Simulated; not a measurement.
An input:

```yaml
crystal:
  lattice:
    - [0.0, 2.4039699735, 2.4039699735]
    - [2.4039699735, 0.0, 2.4039699735]
    - [2.4039699735, 2.4039699735, 0.0]
  atoms:
    - { symbol: Fe, position: [0.125, 0.125, 0.125] }
    - { symbol: Fe, position: [0.875, 0.875, 0.875] }
hamiltonian:
  xc: blyp
  pseudopotentials:
    kind: paw
    paw:
      Fe: "pseudopotentials/Fe.paw"
basis:
  ecutwfc: 420
  fft_grid_basis: typed
kpoints:
  mp_grid: { grid: [12, 12, 12], shift: [0, 0, 0] }
magnetization:
  spin_polarized: false
scf:
  occupations: { method: fermi_dirac, width: 0.1 }
  lower_state_search: "off"
output:
  stress: true
```

Terminal output

```
Engine: dft, x86_64-unknown-linux-gnu
Pseudopotentials: kind: paw
Pseudopotential: Fe, paw, valence charge 16, recommended cutoff 420 eV (normal) 
Functional definition: BLYP
  parameter beta = 0.0042
  parameter a = 0.04918
  parameter b = 0.132
  parameter c = 0.2533
  parameter d = 0.349
  exchange = b88_x(beta = beta)
  correlation = lyp_c(a = a, b = b, c = c, d = d)
Crystal: 2 atoms, lattice volume = 27.785 Å³
Basis set: ecut = 420 eV, 537 PW (Γ), exchange–correlation on 48×48×48 points (8 copies of the dense FFT grid, shifted against one another)
Bands: 20, of which v1, the nominal top of the filled ones, is band 16 counted from 1 (15 counted from 0)
Symmetry: 48 space group operations
Space group: Fd-3m (ITA 227), of the structure as read, at distance tolerance 3.0e-5 Å
k-points: 72 of 1728
Non-local potential: Fe, projectors of the file, l = 0: 3, l = 1: 2, l = 2: 3, l = 3: 1
PAW form: soft (Blöchl's): semilocal exchange-correlation on the pseudo side does not see the compensation charge
PAW frozen core: Fe, regenerated for the run's functional, and the local potential with it (the file was generated under x = pbe(κ = 0.804, μ = 0.2195149727645171), c = pbe(β = 0.06672455060314922))
PAW one-centre angular grid: Fe, 590 points (default); XC on 64 Gauss nodes
Initial density: superposition of atomic densities (neutral atoms: chi_scale 0, normalization atom), corrected by the library's trained network
Initial wavefunctions: pseudopotential atomic-orbital guess
Functional: x = b88, c = lyp
SCF iter   1: F=—  HF=-8974.469374 eV  |F-HF|=—  |Δ(HF+E_count)|=         —  Δρ=3.51e-2  dr2=2.92e-1  ethr=1.77e-3  ⟨swp⟩=4.4  Hψ=5494  notcnv=0
SCF iter   2: F=—  HF=-8974.421205 eV  |F-HF|=—  |Δ(HF+E_count)|=   4.82e-2  Δρ=1.10e-2  dr2=4.47e-2  ethr=9.12e-4  ⟨swp⟩=2.0  Hψ=2224  notcnv=0
SCF iter   3: F=—  HF=-8974.411548 eV  |F-HF|=—  |Δ(HF+E_count)|=   9.66e-3  Δρ=4.59e-3  dr2=9.71e-3  ethr=1.40e-4  ⟨swp⟩=1.2  Hψ=1475  notcnv=0
SCF iter   4: F=—  HF=-8974.409864 eV  |F-HF|=—  |Δ(HF+E_count)|=   1.68e-3  Δρ=1.97e-3  dr2=6.63e-4  ethr=3.04e-5  ⟨swp⟩=2.0  Hψ=2088  notcnv=0
SCF iter   5: F=—  HF=-8974.409994 eV  |F-HF|=—  |Δ(HF+E_count)|=   1.31e-4  Δρ=4.40e-4  dr2=5.15e-5  ethr=2.07e-6  ⟨swp⟩=2.6  Hψ=2085  notcnv=0
SCF iter   6: F=—  HF=-8974.410023 eV  |F-HF|=—  |Δ(HF+E_count)|=   2.86e-5  Δρ=8.92e-5  dr2=1.47e-6  ethr=1.61e-7  ⟨swp⟩=2.0  Hψ=1984  notcnv=0
SCF iter   7: F=—  HF=-8974.410026 eV  |F-HF|=—  |Δ(HF+E_count)|=   2.96e-6  Δρ=2.57e-5  dr2=1.27e-7  ethr=4.60e-9  ⟨swp⟩=2.0  Hψ=2045  notcnv=0
SCF iter   8: F=-8974.410026 eV  HF=-8974.410026 eV  |F-HF|=5.28e-9  |Δ(HF+E_count)|=   1.27e-7  Δρ=2.96e-6  dr2=1.21e-9  ethr=3.13e-10  ⟨swp⟩=4.0  Hψ=4984  notcnv=0
SCF 1 converged in 8 iterations: F = -8974.410026 eV  dr2 = 1.21e-9
SCF converged after 8 iterations
Free energy (F): -8974.410026 eV
Harris-Foulkes:  -8974.410026 eV  (|F-HF|=5.28e-9)
Internal energy: -8974.331288 eV  (E = F + TS)
E sigma→0 (E₀):  -8974.370657 eV
Entropy (-TS):   -0.078738 eV (-39.369 meV/atom)
Fermi energy:    14.797718 eV
--- Per-component energies (eV) ---
  E_band       = -545.321767
  E_kinetic    = 716.652580
  E_local      = -5215.226395  (includes V_loc(G=0)·N_el)
  E_nonlocal   = 430.402635
  E_hartree    = 2212.172467
  E_xc         = -233.647668
  E_vxc        = -299.999765  (∫ρ·V_xc dr)
  E_paw        = -2754.579448  (= ΣΔE_a)
  E_vpaw       = -601.496897  (= ΣTr[D̂ρ^β])
  E_aug_tail   = 0.001816  (compensation charges beyond the density's cutoff)
  E_ewald      = -4130.127172
  E_core_change = 0.019898  (= ΣΔE_core)
  E_smearing   = -0.078738  (= −TS)
  E_closure    = -0.000000  (closes the sum)
  Σ components = -8974.410026   (vs F -8974.410026, Δ=0.00e0)
--- Stress (GPa, compression-positive) ---
       13.778652       0.000000      -0.000000
        0.000000      13.778652      -0.000000
       -0.000000      -0.000000      13.778652
  P = ⅓ Tr σ = 13.7787 GPa (137.787 kbar)
```

The BLYP equation of state behind this (2 atoms in its input) took 2 s of wall time on 2 threads of Intel Xeon Platinum 8259CL (Skylake/Cascade Lake). The host was shared, so the time is rough. The program was a development build.
